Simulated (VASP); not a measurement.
The system is FeBiO3.

```
CELL_PARAMETERS angstrom
3.89210 0.00000 0.00000
0.00000 3.89210 0.00000
0.00000 0.00000 3.89210
ATOMIC_POSITIONS crystal
Fe 0.00000 0.00000 0.00000
O 0.50000 0.00000 0.00000
O 0.00000 0.50000 0.00000
O 0.00000 0.00000 0.50000
Bi 0.50000 0.50000 0.50000
```

The cell was built by a generator and needn't be a form met in nature.

Base run:

* Program: VASP 6.6.1
* Functional: PBE
* Potentials or basis: VASP PAW PBE potentials, release 64 (Fe, O, Bi_d)
* Cutoff: 520 eV
* k mesh: 6 × 6 × 6
* Occupations: fermi-dirac, width 0.1 eV
* Spin: collinear spin, typed start
* Starting moments: [4.0, 0.0, 0.0, 0.0, 0.0] μB
* Hubbard terms: Fe d U = 3.11 eV

Its results: band gap on the k mesh none (metal or under the smearing width); pressure 5.8 GPa.

The run is repeated on the same cell with these changes: spin from collinear spin, typed start to no spin polarisation; further incar settings from ALGO = Normal; EDIFF = 1e-07; NBANDS = 32 to ALGO = Fast; EDIFF = 1e-06; NBANDS = 28. What comes out?

Band gap on the k mesh none (metal or under the smearing width); pressure -10.1 GPa.

Caveats: spin-orbit coupling is left out, which moves the levels of the heavy elements; a cell with one magnetic atom can't hold antiferromagnetic order, which such compounds often take (some runs); an odd number of electrons without spin polarisation forces a metal (some runs); a magnetic or distorted state may lie lower (some runs); U without spin polarisation on a metal has little footing (some runs).

Of two timed runs behind this (PBE+U single point; inputs of 5 atoms), the shorter took 27 s of wall time and the longer 64 s, on one MPI rank of AMD EPYC 9R45 (Zen 5). Launch command: `mpirun -np 1 vasp_std > vasp.out`. The hosts were shared with other jobs, which can slow a run.
